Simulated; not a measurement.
Slab of rocksalt ZrB (100), 1 layer

The slab is cut from the rocksalt crystal, which needn't be the stable phase, as relaxed on PAW files (14.74 Å³/atom), with 16 Å of vacuum and a dipole correction:

```xyz
2
Lattice="3.4679 0.0000 0.0000 0.0000 3.4679 0.0000 0.0000 0.0000 16.0000" Properties=species:S:1:pos:R:3 pbc="T T T"
Zr    0.8670    0.8670    8.0000
B     2.6009    2.6009    8.0000
```

Level of theory: DFT with PBE, scalar-relativistic, in the program; a Γ-centred 11×11×1 k mesh, Fermi–Dirac smearing of 0.05 eV, no spin polarisation. LAPW: all electrons, basis error target 1 meV/atom; PAW: frozen-core files, cutoff 420 eV.

The bulk energy comes from a cell in the slab's orientation on a 11×11×8 mesh. The surface energy is (E(slab) − N·E(bulk))/2A at zero smearing, the mean of both faces; thin slabs carry quantum-size effects.

**Question.** As cut, the LAPW slab lies 3.062 eV above 2 atoms of bulk. What surface energy is that?

**Answer.** Over two faces of 12.03 Å² it is 127.3 meV/Å², and times 16.02 J/m² per eV/Å² that gives γ = 2.039 J/m².

| method | γ as cut (J/m²) | Φ as cut (eV) |
| --- | --- | --- |
| LAPW | 2.039 | ? |

**Question.** Give the missing entry: row "LAPW", column "Φ as cut (eV)".

**Answer.** 4.17.

**Question.** What changes if the vacuum is set to 11 Å?

**Answer.** LAPW then gives: no gap, work function 4.16 eV; PAW: no gap, work function 4.16 eV. The program warns that the vacuum is too thin.

Time and hardware: 6 timed runs behind this (inputs of 2 to 4 atoms) took 2.3 to 32 s of wall time each (median 7.6 s), on one thread of Intel Xeon Platinum 8488C (Sapphire Rapids). Launch command: `dft run input.yaml --threads 1 --pin off --max-ram 3584MiB --backend cpu --events-out ev --progress --plain --runs-dir out`. The hosts were shared, so the times are rough. The program was a development build.
